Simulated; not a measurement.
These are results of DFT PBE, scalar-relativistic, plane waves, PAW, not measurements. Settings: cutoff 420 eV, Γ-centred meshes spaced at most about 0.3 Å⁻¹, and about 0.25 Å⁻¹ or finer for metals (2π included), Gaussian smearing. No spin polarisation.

Each guess is relaxed in cell and atoms at zero pressure, on a coarse mesh first where it starts far from rest and then on a converged one. The steps can't lower the symmetry of the start, but it can rise. Energies are static (0 K, no zero-point motion).

Two unrelaxed guesses for Ir3Ru2:

A.

```
CELL_PARAMETERS angstrom
2.73395 0.00000 0.00000
-1.36697 2.36767 0.00000
0.00000 0.00000 21.43925
ATOMIC_POSITIONS crystal
Ru 0.33333 0.66667 0.15000
Ru 0.33333 0.66667 0.75000
Ru 0.66667 0.33333 0.25000
Ru 0.66667 0.33333 0.85000
Ir 0.33333 0.66667 0.95000
Ir 0.33333 0.66667 0.35000
Ir 0.33333 0.66667 0.55000
Ir 0.66667 0.33333 0.05000
Ir 0.66667 0.33333 0.45000
Ir 0.66667 0.33333 0.65000
```

B.

```
CELL_PARAMETERS angstrom
1.34870 0.77867 11.01209
-1.34870 0.77867 11.01209
0.00000 -1.55734 11.01209
ATOMIC_POSITIONS crystal
Ru 0.10000 0.10000 0.10000
Ru 0.90000 0.90000 0.90000
Ir 0.30000 0.30000 0.30000
Ir 0.70000 0.70000 0.70000
Ir 0.50000 0.50000 0.50000
```

Task: Which guess leads to the lower structure, and by how much?

Result: B ends lower, by 15 meV/atom. A: P-3m1 at 13.9 Å³/atom → P-3m1 at 14.2 Å³/atom; B: R-3m at 13.9 Å³/atom → R-3m at 14.2 Å³/atom. Counting all near atoms (those within 1.25 times the shortest distance at each site), the end of A and the end of B both have Ru 12, Ir 12. End of A. Conventional cell: a = 2.739 Å, c = 21.899 Å. Ru on its first site has 9 Ru at 2.62–2.74 Å and 3 Ir at 2.69 Å; Ru on its second site has 9 Ru at 2.62–2.74 Å and 3 Ir at 2.69 Å; Ir on its first site has 3 Ru at 2.69 Å and 9 Ir at 2.74–2.77 Å; 2 more sites not described. End of B. Conventional cell: a = 2.718 Å, c = 33.330 Å. Ru is surrounded by 6 Ir at 2.69–2.72 Å and 6 Ru at 2.72 Å; around Ir on a site of symmetry 3m lie 3 Ru at 2.69 Å and 9 Ir at 2.72–2.78 Å; Ir on a site of symmetry -3m has 6 Ir at 2.72 Å and 6 Ru at 2.72 Å.

Cells without such a test can be saddle points. Shaken at random and relaxed again, the end of A came back. For metals, differences of a few meV/atom aren't resolved. These runs have no spin–orbit coupling, which can matter for Ir.
